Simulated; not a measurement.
## Guessed and relaxed cells of Li₂Ge₂N₃

A trial structure of Li₂Ge₂N₃ was built thus: random cell by space group and Wyckoff sites (I4/mmm, No. 139). The dimensions are guesses.

start:

Space group I4/mmm (No. 139). a = 5.060 Å, b = 5.060 Å, c = 7.671 Å, α = 90.00°, β = 90.00°, γ = 90.00°
```
atom  site  symmetry       x       y       z
  Li    4c      mmm. 0.0000  0.5000  0.0000
  Ge    4e       4mm  0.5000  0.5000  0.2859
   N    4d      -4m2  0.0000  0.5000  0.2500
   N    2a     4/mmm  0.0000  0.0000  0.0000
```

The calculation used an electronic-structure code, DFT PBE, scalar-relativistic, plane waves, PAW. Cutoff 420 eV, Gaussian smearing, Γ-centred meshes. Cell and atoms relax first on a coarse mesh, the cell is then made exact in the group found at 0.06 to 0.08 Å, and last on a converged mesh; the steps can't lower the symmetry of their start. No spin polarisation.

end:

Space group I4/mmm (No. 139). a = 4.054 Å, b = 4.054 Å, c = 9.453 Å, α = 90.00°, β = 90.00°, γ = 90.00°
| atom | site | symmetry | x | y | z |
| --- | --- | --- | --- | --- | --- |
| Li | 4c | mmm. | 0.0000 | 0.5000 | 0.0000 |
| Ge | 4e | 4mm | 0.5000 | 0.5000 | 0.3008 |
| N | 4d | -4m2 | 0.0000 | 0.5000 | 0.2500 |
| N | 2a | 4/mmm | 0.0000 | 0.0000 | 0.0000 |

The symmetry stays I4/mmm (No. 139). The volume per atom shrinks by 20.9 %, from 14.0 to 11.1 Å³. The shortest distance goes from 1.64 Å (Ge–N) to 1.88 Å (Ge–N). The ratio c/a of the conventional cell changes by a factor of 1.54.

* Volume per atom: 11.09 Å³
* Density: 4.30 g/cm³
* Energy over the elements: −0.06 eV/atom
* Gap on the 12×12×12 mesh of the 7-atom cell: 0 eV (a metal)

The zero of energy is the elements' standard structures at the same level (N₂ as a molecule); no fitted shifts are applied.

The last run used Gaussian smearing of 0.10 eV. An odd number of electrons in the primitive cell allows no gap without spin; a larger cell or a magnetic state could open one. A later test with randomly moved atoms led to a structure 41 meV/atom lower, so this end is a saddle point or a shallow minimum. Another cell of the same search, in Imm2, lies 41 meV/atom lower, so this cell isn't the stable form at this level.

Timing: 3 of the runs behind this (PBE cell relaxation; inputs of 7 atoms) needed 40 s to 3.1 min of wall time each, on one thread of Arm Neoverse V2. Launch command: `dft run input.yaml --threads 1 --pin off --max-ram 2560MiB --backend cpu --events-out ev --progress --plain --runs-dir out`. The hosts were shared, so the times are rough. The program was a development build.
